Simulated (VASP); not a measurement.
Runs of VASP 6.6.1 on TlS. Symmetry: Fm-3m, No. 225, cubic system. Conventional cell: a = 5.857 Å, b = 5.857 Å, c = 5.857 Å, α = 90.00°, β = 90.00°, γ = 90.00°. Tl (site symmetry m-3m) has 6 S at 2.93 Å as nearest neighbours. S (site symmetry m-3m) has 6 Tl at 2.93 Å as nearest neighbours. The cell was built by a generator and needn't be a form met in nature.

| level | gap on the mesh (eV) | pressure (GPa) | relaxed volume (Å³/atom) |
| --- | --- | --- | --- |
| PBEsol | none | 0.0 | (a) |
| PBEsol+rVV10 | none | 0.0 | 23.30 |
| PBEsol+D3 | none | 0.0 | 22.97 |
| PBEsol+D3(BJ) | none | 0.0 | (b) |
| PBEsol+D4 | none | 0.0 | 22.93 |

Alike in all rows: task relaxation of cell and atoms; potentials or basis VASP PAW PBE potentials, release 64 (Tl_d, S); no spin polarisation; cell relaxed; k mesh 8 × 8 × 8; cutoff (eV) 600; smearing fermi-dirac 0.05 eV.

Question: Estimate the missing entries.

Answer: (a) 23.50; (b) 22.59.

Caveats: the PAW data sets were made with another functional, which shifts forces and pressure a little; pairwise dispersion overbinds metals, which lowers pressure and volume (some runs).

A k mesh can miss the band edges, and the runs leave out spin-orbit coupling on Tl.

A gap of «none» marks a metal or a gap under the smearing width.

Cost: 5 timed runs behind this (inputs of 2 atoms) took 55 s to 3.3 min of wall time each (median 62 s), on one MPI rank of Intel Xeon Platinum 8488C (Sapphire Rapids). Of these: PBEsol+D3(BJ) cell relaxation, 55 s; PBEsol+D4 cell relaxation, 56 s; PBEsol cell relaxation, 62 s; PBEsol+D3 cell relaxation, 64 s. Each time covers all that its run computed. The hosts were shared, so the times are rough.
